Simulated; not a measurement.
# CuCl (zincblende type): how the settings move a single-point run

How sensitive is a single-point run of CuCl (zincblende type) to its settings? A reference run comes first, then one run with altered input.

Program: an electronic-structure code. Level of theory: reference: DFT, r2SCAN, PAW with the program's default frozen-core files, scalar-relativistic. These are calculated values, not measurements.

1 further run of the same task is left out (set aside as unsound or not needed).

### Step 1. The system as given

Symmetry: F-43m, No. 216, cubic system. Conventional cell: a = 5.424 Å, b = 5.424 Å, c = 5.424 Å, α = 90.00°, β = 90.00°, γ = 90.00°. Around Cu (site symmetry -43m) lie 4 Cl at 2.35 Å. Cl (site symmetry -43m) has 4 Cu at 2.35 Å as nearest neighbours.

Coordinates:

```cif
data_structure
_symmetry_space_group_name_H-M 'F-43m'
_symmetry_Int_Tables_number 216
_cell_length_a 5.4242
_cell_length_b 5.4242
_cell_length_c 5.4242
_cell_angle_alpha 90.000
_cell_angle_beta 90.000
_cell_angle_gamma 90.000
_cell_volume 159.59
loop_
_atom_site_label
_atom_site_type_symbol
_atom_site_symmetry_multiplicity
_atom_site_Wyckoff_symbol
_atom_site_fract_x
_atom_site_fract_y
_atom_site_fract_z
_atom_site_occupancy
Cu1 Cu 4 a 0.00000 0.00000 0.00000 1
Cl1 Cl 4 d 0.25000 0.25000 0.75000 1
```

### Step 2. Baseline

Input file input.yaml:

```yaml
crystal:
  lattice:
    - [0.0, 2.7120904331, 2.7120904331]
    - [2.7120904331, 0.0, 2.7120904331]
    - [2.7120904331, 2.7120904331, 0.0]
  atoms:
    - { symbol: Cu, position: [0.0, 0.0, 0.0] }
    - { symbol: Cl, position: [0.25, 0.25, 0.25] }
kpoints:
  mp_grid: { grid: [12, 12, 12] }
  band_path:
    path:
      - [0.0, 0.0, 0.0]
      - [-0.5, -0.5, 0.0]
      - [-0.375, -0.375, 0.25]
      - [-0.375, 0.0, 0.375]
      - [0.0, 0.0, 0.0]
      - [0.0, 0.0, 0.5]
      - [-0.5, -0.25, 0.25]
      - [-0.5, -0.5, 0.0]
    npoints: 5
scf:
  occupations: { method: fermi_dirac, width: 0.05 }
hamiltonian:
  xc: r2scan
  pseudopotentials: { kind: paw }
output:
  forces: true
  stress: true
  eigenvalues: true
  efg: { contact_densities: true }
```

Run with:

```bash
> dft run input.yaml --threads 1 --pin off --max-ram 2048MiB --backend cpu --events-out ev --progress --plain --runs-dir out
```

The main lines of its log:

```text
[...]
Basis set: ecut = 500 eV, 965 PW (Γ), exchange–correlation on 120×120×120 points (64 copies of the dense FFT grid, shifted against one another)
[...]
k-points: 72 of 1728 (time reversal used)
[...]
SCF iter   1: F=—  HF=-7715.877024 eV  |F-HF|=—  |Δ(HF+E_count)|=         —  Δρ=2.63e-2  dr2=1.58e-1  dr2_τ=1.96e-3  ethr=1.77e-3  ⟨swp⟩=5.6  Hψ=6273  notcnv=0
preconditioner: auto → none  [insulator: Δε(μ)=1.199 eV  Ē_g=11.127 eV  σ=0.050 eV  W_gap=1.00  n_scr=14 (ndim 8)  ℏωp=24.9 eV  f_vac=0.147  D(μ)=0.00/eV (n_scr^D=0)  ε∞_Penn≈6.0]
SCF iter   2: F=—  HF=-7715.907408 eV  |F-HF|=—  |Δ(HF+E_count)|=   3.04e-2  Δρ=2.67e-2  dr2=1.85e-1  dr2_τ=1.87e-3  ethr=6.07e-4  ⟨swp⟩=3.0  Hψ=3066  notcnv=0
[...]
SCF iter   6: F=—  HF=-7715.854277 eV  |F-HF|=—  |Δ(HF+E_count)|=   2.07e-5  Δρ=3.68e-5  dr2=4.34e-7  dr2_τ=4.55e-8  ethr=2.46e-7  ⟨swp⟩=2.0  Hψ=1567  notcnv=0
SCF iter   7: F=-7715.854277 eV  HF=-7715.854277 eV  |F-HF|=1.15e-9  |Δ(HF+E_count)|=   2.99e-8  Δρ=5.50e-6  dr2=5.64e-9  dr2_τ=2.26e-10  ethr=3.85e-10  ⟨swp⟩=5.4  Hψ=5468  notcnv=0
[...]
SCF converged after 7 iterations
Free energy (F): -7715.854277 eV
[...]
E sigma→0 (E₀):  -7715.854277 eV
[...]
Fermi energy:    7.615209 eV
[...]
  P = ⅓ Tr σ = -1.9303 GPa (-19.303 kbar)
[...]
```

It took 18 s on 1 thread of Intel Xeon Platinum 8259CL at 2.50GHz (Skylake/Cascade Lake), shared host.

### Step 3. Variant: symmetry.detect false

Edit input.yaml of step 2 so:

```diff
@@ -8,2 +8,3 @@
     - { symbol: Cl, position: [0.25, 0.25, 0.25] }
+  symmetry: { detect: false }
 kpoints:
```

Run with:

```bash
> dft run input.yaml --threads 1 --pin off --max-ram 2048MiB --backend cpu --events-out ev --progress --plain --runs-dir out
```

Log:

```text
Engine: dft
Pseudopotentials: kind: paw
Pseudopotential: Cu, paw, valence charge 19, recommended cutoff 500 eV (meta_gga)
Pseudopotential: Cl, paw, valence charge 7, recommended cutoff 500 eV (meta_gga)
Functional definition: r2SCAN
  parameter k0 = 0.174
  parameter k1 = 0.065
  parameter a1 = 4.9479
  exchange = r2scan_x(k0 = k0, k1 = k1, a1 = a1)
  correlation = r2scan_c
Crystal: 2 atoms, lattice volume = 39.897 Å³
Basis set: ecut = 500 eV, 965 PW (Γ), exchange–correlation on 120×120×120 points (64 copies of the dense FFT grid, shifted against one another)
Bands: 17, of which v1, the nominal top of the filled ones, is band 13 counted from 1 (12 counted from 0)
Symmetry: 1 space group operations
k-points: 868 of 1728 (time reversal used)
Non-local potential: Cu, projectors of the file, l = 0: 3, l = 1: 2, l = 2: 3, l = 3: 1
Non-local potential: Cl, projectors of the file, l = 0: 2, l = 1: 2, l = 2: 2
PAW form: soft (Blöchl's): semilocal exchange-correlation on the pseudo side does not see the compensation charge
PAW frozen core: Cu, regenerated for the run's functional (the file was generated under x = pbe(κ = 0.804, μ = 0.2195149727645171), c = pbe(β = 0.06672455060314922))
PAW frozen core: Cl, regenerated for the run's functional (the file was generated under x = pbe(κ = 0.804, μ = 0.2195149727645171), c = pbe(β = 0.06672455060314922))
PAW one-centre angular grid: Cu, 590 points (default); XC on 160 Gauss nodes
PAW one-centre angular grid: Cl, 302 points (default); XC on 160 Gauss nodes
Initial density: superposition of atomic densities (neutral atoms: chi_scale 0, normalization atom), corrected by the library's trained network
Initial wavefunctions: pseudopotential atomic-orbital guess
Functional: x = r2scan, c = r2scan; τ floored in thin density (d = 2e-4 eV/Å³)
SCF iter   1: F=—  HF=-7715.877023 eV  |F-HF|=—  |Δ(HF+E_count)|=         —  Δρ=2.63e-2  dr2=1.58e-1  dr2_τ=1.96e-3  ethr=1.77e-3  ⟨swp⟩=5.6  Hψ=75977  notcnv=0
preconditioner: auto → none  [insulator: Δε(μ)=1.199 eV  Ē_g=11.127 eV  σ=0.050 eV  W_gap=1.00  n_scr=14 (ndim 8)  ℏωp=24.9 eV  f_vac=0.147  D(μ)=0.00/eV (n_scr^D=0)  ε∞_Penn≈6.0]
SCF iter   2: F=—  HF=-7715.907399 eV  |F-HF|=—  |Δ(HF+E_count)|=   3.04e-2  Δρ=2.67e-2  dr2=1.85e-1  dr2_τ=1.87e-3  ethr=6.07e-4  ⟨swp⟩=2.9  Hψ=36924  notcnv=0
SCF iter   3: F=—  HF=-7715.853858 eV  |F-HF|=—  |Δ(HF+E_count)|=   5.35e-2  Δρ=2.60e-3  dr2=1.35e-3  dr2_τ=2.72e-5  ethr=6.07e-4  ⟨swp⟩=2.0  Hψ=29400  notcnv=0
SCF iter   4: F=—  HF=-7715.854402 eV  |F-HF|=—  |Δ(HF+E_count)|=   5.43e-4  Δρ=1.29e-3  dr2=5.24e-4  dr2_τ=3.43e-5  ethr=5.20e-6  ⟨swp⟩=2.9  Hψ=28380  notcnv=0
SCF iter   5: F=—  HF=-7715.854289 eV  |F-HF|=—  |Δ(HF+E_count)|=   1.12e-4  Δρ=4.37e-4  dr2=6.40e-5  dr2_τ=6.30e-7  ethr=2.02e-6  ⟨swp⟩=2.0  Hψ=22597  notcnv=0
SCF iter   6: F=—  HF=-7715.854277 eV  |F-HF|=—  |Δ(HF+E_count)|=   1.22e-5  Δρ=3.68e-5  dr2=4.34e-7  dr2_τ=4.56e-8  ethr=2.46e-7  ⟨swp⟩=2.0  Hψ=18913  notcnv=0
SCF iter   7: F=-7715.854277 eV  HF=-7715.854277 eV  |F-HF|=1.15e-9  |Δ(HF+E_count)|=   2.96e-8  Δρ=5.50e-6  dr2=5.65e-9  dr2_τ=2.25e-10  ethr=3.85e-10  ⟨swp⟩=5.3  Hψ=65850  notcnv=0
SCF 1 converged in 7 iterations: F = -7715.854277 eV  dr2 = 5.65e-9
NSCF: frozen V_eff on 36 k-points
SCF converged after 7 iterations
Free energy (F): -7715.854277 eV
Harris-Foulkes:  -7715.854277 eV  (|F-HF|=1.15e-9)
Internal energy: -7715.854277 eV  (E = F + TS)
E sigma→0 (E₀):  -7715.854277 eV
Entropy (-TS):   -0.000001 eV (-0.000 meV/atom)
Fermi energy:    7.615209 eV
--- Per-component energies (eV) ---
  E_band       = -548.958736
  E_kinetic    = 461.154645
  E_local      = -5894.692112  (includes V_loc(G=0)·N_el)
  E_nonlocal   = 444.244576
  E_hartree    = 2599.349371
  E_xc         = -184.613372
  E_vxc        = -253.878972  (∫ρ·V_xc dr)
  E_paw        = -2362.558617  (= ΣΔE_a)
  E_vpaw       = -519.653075  (= ΣTr[D̂ρ^β])
  E_aug_tail   = 0.000202  (compensation charges beyond the density's cutoff)
  E_vtau       = 15.169855  (kinetic-family band-sum trace: ∫τ·v_τ [+ j·A + Jᵃ·Aᵃ] dr)
  E_ewald      = -2778.301454
  E_core_change = -0.437515  (= ΣΔE_core)
  E_smearing   = -0.000001  (= −TS)
  E_closure    = 0.000000  (closes the sum)
  Σ components = -7715.854277   (vs F -7715.854277, Δ=0.00e0)
--- Forces (eV/Å), atoms counted from 1 ---
  atom   1  Cu    -0.00000018     0.00000006     0.00000009
  atom   2  Cl    -0.00000078     0.00000017     0.00000041
  max |Σ_I F_I| component: 9.60e-7 eV/Å
--- Stress (GPa, compression-positive) ---
       -1.930344      -0.000000      -0.000000
       -0.000000      -1.930344       0.000000
       -0.000000       0.000000      -1.930344
  P = ⅓ Tr σ = -1.9303 GPa (-19.303 kbar)
--- PAW observables at the nuclei: V_zz in 10²¹ V/m², potentials from the cell's mean, atoms counted from 1 ---
  atom   1  Cu V_zz =    -0.000000   η = 0.6735   by run symmetry: not_imposed
            electrostatic potential = -3754.821650 V   contact ρ = 147394.273043 e/Å³
  atom   2  Cl V_zz =    -0.000001   η = 0.7168   by run symmetry: not_imposed
            electrostatic potential = -1773.951712 V   contact ρ = 24060.067895 e/Å³
--- Band table (eV; the first three rows and the last of 868) ---
  k-point 0: bands = ["-107.6815", "-63.5696", "-63.5696", "-63.5696", "-10.7012", "1.9486", "1.9486", "1.9486", "5.6371", "5.6371", "7.0867", "7.0867", "7.0867", "7.9804", "14.2008", "14.2008", "14.2008"]
  k-point 1: bands = ["-107.6815", "-63.5696", "-63.5696", "-63.5696", "-10.6736", "1.8095", "1.9501", "1.9501", "5.6326", "5.6326", "6.9046", "7.0542", "7.0542", "8.3048", "14.0144", "14.2981", "14.2981"]
  k-point 2: bands = ["-107.6815", "-63.5697", "-63.5696", "-63.5696", "-10.5969", "1.4571", "1.9539", "1.9539", "5.6255", "5.6255", "6.5936", "6.9644", "6.9644", "8.9654", "13.6606", "14.5230", "14.5230"]
  k-point 867: bands = ["-107.6815", "-63.5701", "-63.5697", "-63.5697", "-10.2599", "0.2538", "1.9599", "1.9599", "5.7094", "5.7094", "5.7579", "6.5334", "6.5334", "10.3702", "14.2171", "14.5710", "14.5710"]
```

Wall time 2 min (1 thread of Intel Xeon Platinum 8259CL at 2.50GHz (Skylake/Cascade Lake), shared host).

Energy and cycle count are those of the reference, so the change (use of symmetry) left the result and the number of cycles as they were. Cost: 2 min against 18 s.

### Step 4. All runs together

| run | ending | energy change | pressure (GPa) | gap (eV) | force (eV/Å) | cycles | time |
| --- | --- | --- | --- | --- | --- | --- | --- |
| reference | converged | 0 | -1.9 | 0.89 | 0.00 | 7 | 18 s |
| 1: symmetry.detect false | converged | 0.0 meV/atom | -1.9 | 0.89 | 0.00 | 7 | 2 min |

Residual by cycle in the longest SCF loop of each run; runs are numbered as in the table. The quantity is the density residual dr2, in eV.

| cycle | reference | run 1 |
| --- | --- | --- |
| 1 | 0.158 | 0.158 |
| 2 | 0.185 | 0.185 |
| 3 | 0.00135 | 0.00135 |
| 4 | 5.2e-4 | 5.2e-4 |
| 5 | 6.4e-5 | 6.4e-5 |
| 6 | 4.3e-7 | 4.3e-7 |
| 7 | 5.6e-9 | 5.7e-9 |

What this shows: Energy and cycle count are those of the reference, so the change (use of symmetry) left the result and the number of cycles as they were. Cost: 2 min against 18 s.
